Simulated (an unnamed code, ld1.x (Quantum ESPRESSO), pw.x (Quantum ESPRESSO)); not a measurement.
**lithium: does the PAW potential hold in the solid?**

* Element: lithium (Li)
* Generator: ld1.x (Quantum ESPRESSO) 7.5
* Type: PAW
* Functional: PBE
* Relativity: scalar-relativistic
* Frozen core: [He]
* Valence charge: 1
* Reference configuration: 2s1 2p0
* Partial waves: 2s (bound): rcut 2.45, rcutus 3.10 bohr; 2s channel at 2 Ry: rcut 2.45, rcutus 3.10 bohr; 2p (bound, empty): rcut 4.00, rcutus 4.30 bohr; 2p channel at 0.8 Ry: rcut 4.00, rcutus 4.30 bohr; 3d channel at -0.2 Ry: rc 4.10 bohr
* Local potential: the d channel
* Core correction: a·sin(br)/r model core, default radius (core density twice the valence density)
* Augmentation charge: PSQ, inside the norm-conserving radii

Crystal test: bcc Li in pw.x 7.5, no spin, 13³ k-points, Fermi–Dirac smearing 0.01 Ry, cutoffs 40/320 Ry. The reference is all-electron LAPW (unnamed code) with the same functional, mesh and smearing; V0 and B0 come from Birch–Murnaghan fits to the pressures at five volumes. Errors are pseudo minus all-electron; Δ is the rms difference of the E(V) curves that follow from these fits, minima aligned, over ±6 % about the mean V0. Mesh and smearing are coarse, so the numbers serve the comparison and aren't converged zero-temperature values; the lattice is a test structure that the element need not adopt.

All-electron: a0 = 3.436 Å (V0 = 20.29 Å³/atom), B0 = 13.8 GPa.

Q: How far does the potential miss the all-electron equation of state?

A: mean pressure error (GPa): +0.29; a0 (Å): 3.459; a0 error (%): +0.66; B0 error (%): +4.3; Δ (meV/atom): 1.3. The largest radius (4.30 bohr) exceeds half the bond length (2.82 bohr), so the spheres overlap, which is one possible source of error among others. This is a poor potential for the solid.

```json
{"V (Å³/atom)": "19.352", "P all-electron (GPa)": "0.71", "P pseudo (GPa)": "1.07"}
{"V (Å³/atom)": "19.862", "P all-electron (GPa)": "0.30", "P pseudo (GPa)": "0.63"}
{"V (Å³/atom)": "20.371", "P all-electron (GPa)": "-0.05", "P pseudo (GPa)": "0.23"}
{"V (Å³/atom)": "20.880", "P all-electron (GPa)": "-0.38", "P pseudo (GPa)": "-0.12"}
{"V (Å³/atom)": "21.390", "P all-electron (GPa)": "-0.67", "P pseudo (GPa)": "-0.45"}
```

Q: At the middle volume, how do free energy and pressure move when the wave cutoff is lowered (ecutrho held at 320 Ry)?

A:

| cutoff (Ry) | shift of F (meV/atom) | shift of P (GPa) |
| --- | --- | --- |
| 18 | +0.0 | +0.00 |
| 24 | +0.0 | +0.00 |
| 32 | +0.0 | +0.00 |

The run at the middle volume (84 k-points, 5 iterations) took about 3.1 s on one core of a shared host (Neoverse-V2, 96 threads, 742 GiB, load 56).
